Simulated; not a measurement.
The elements of this relaxed trial crystal are hidden behind letters.

```
lattice vectors (Å)
   3.0249   -3.0506    0.0000
   3.0249    3.0506    0.0000
   0.0000    0.0000    5.4942
fractional positions
X 0.0000 0.0000 0.7457
X 0.0000 0.0000 0.2543
X 0.5000 0.5000 0.5000
Z 0.5000 0.5000 0.0000
Q 0.6975 0.6975 0.7380
Q 0.6975 0.6975 0.2620
Q 0.8154 0.1846 0.0000
Q 0.8073 0.1927 0.5000
Q 0.3025 0.3025 0.7380
Q 0.3025 0.3025 0.2620
Q 0.1846 0.8154 0.0000
Q 0.1927 0.8073 0.5000
```

Method: DFT PBE, scalar-relativistic, plane waves, PAW. Cutoff 420 eV, Γ-centred 6×6×4 mesh (12-atom cell), Gaussian smearing of 0.02 eV, no spin polarisation.

```
Space group                               : Cmmm (No. 65)
Conventional cell                         : a = 6.050 Å, b = 6.101 Å, c = 5.494 Å
Volume per atom                           : 8.45 Å³
Density                                   : 4.67 g/cm³
Energy over the elements                  : −2.319 eV/atom
Gap on the 6×6×4 mesh of the 12-atom cell : 3.57 eV
```

Energies are uncorrected and count from the elements' standard states at the same level.

Problem. X is a p-block element of period 3, Z is a p-block element of period 4 and Q is a p-block element of period 2. Which elements are they?

Solution. X = Si, Z = Ge, Q = O, so the formula is Si3GeO8. Density times volume gives a mean mass of 4.67 × 8.45/1.6605 = 23.8 u per atom, and this set has 23.7 u. Si on a site of symmetry mm2 has 6 O at 1.79–1.83 Å; around Ge lie 6 O at 1.87–1.92 Å; around O on a site of symmetry m lie 2 Si at 1.77–1.83 Å and 1 Ge at 1.87 Å; 3 more sites not described. Other sets within the hints have nearly the same mass, so mass alone doesn't settle it; this one was computed.

Kohn–Sham gaps at this level usually fall short of measured ones. A later test with randomly moved atoms came back to the same energy, though modes that don't fit the test's cell weren't probed. Another cell of Si3GeO8 relaxed alike, in P-4, lies 157 meV/atom lower, so this cell isn't the stable form at this level.

Wall-clock times with 12 atoms in the input, where recorded: PBE single point, 3.4 s; PBE cell relaxation (3 runs), 15 to 44 s each. They ran on one thread of AMD EPYC 9R45 (Zen 5). Launch command: `dft run input.yaml --threads 1 --pin off --max-ram 2560MiB --backend cpu --events-out ev --progress --plain --runs-dir out`. Each time covers all that its run computed. The hosts were shared, so the times are rough. The program was a development build.
